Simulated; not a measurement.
Computed with DFT PBE, scalar-relativistic, plane waves, PAW. Settings: cutoff 420 eV, Γ-centred meshes spaced at most about 0.3 Å⁻¹, and about 0.25 Å⁻¹ or finer for metals (2π included), Gaussian smearing. No spin polarisation.

All energies are static (0 K, no zero-point motion).

Compare these two cells of Hf₂Cl, each relaxed at this level.

A. Space group P4_2/mnm (No. 136), tetragonal, a = 6.165 Å, c = 3.245 Å. Around Hf lie 1 Cl at 2.39 Å, 2 Cl at 2.55 Å, 2 Hf at 3.25 Å and 8 Hf at 3.50 Å; Cl is surrounded by 2 Hf at 2.39 Å and 4 Hf at 2.55 Å.

B. Space group I4/mmm (No. 139), tetragonal, a = 3.131 Å, c = 13.193 Å. Hf is surrounded by 8 Hf at 3.00–3.13 Å and 4 Cl at 3.18 Å; around Cl lie 4 Cl at 3.13 Å and 8 Hf at 3.18 Å.

Question: Which would you expect to be lower, and how large is the difference?

Answer: B is lower, by 0.36 eV/atom. A has the anti-rutile type, space group P4_2/mnm (No. 136), 20.6 Å³/atom and no gap on its mesh; B has space group I4/mmm (No. 139), 21.5 Å³/atom and no gap. Counting Cl atoms around Hf (those within 1.25 times the shortest such distance or 1.15 times the sum of covalent radii), A has Hf 3 and B has Hf 4. The lower one is the more open, so pressure narrows the difference. Both come from invented guesses.

Spin–orbit coupling, which can matter for Hf, is left out. In I4/mmm an odd number of electrons in the primitive cell allows no gap without spin; a larger cell or a magnetic state could open one. A magnetic state wasn't ruled out in cells without spin, among them I4/mmm. Cells relaxed within their symmetry can be saddle points.
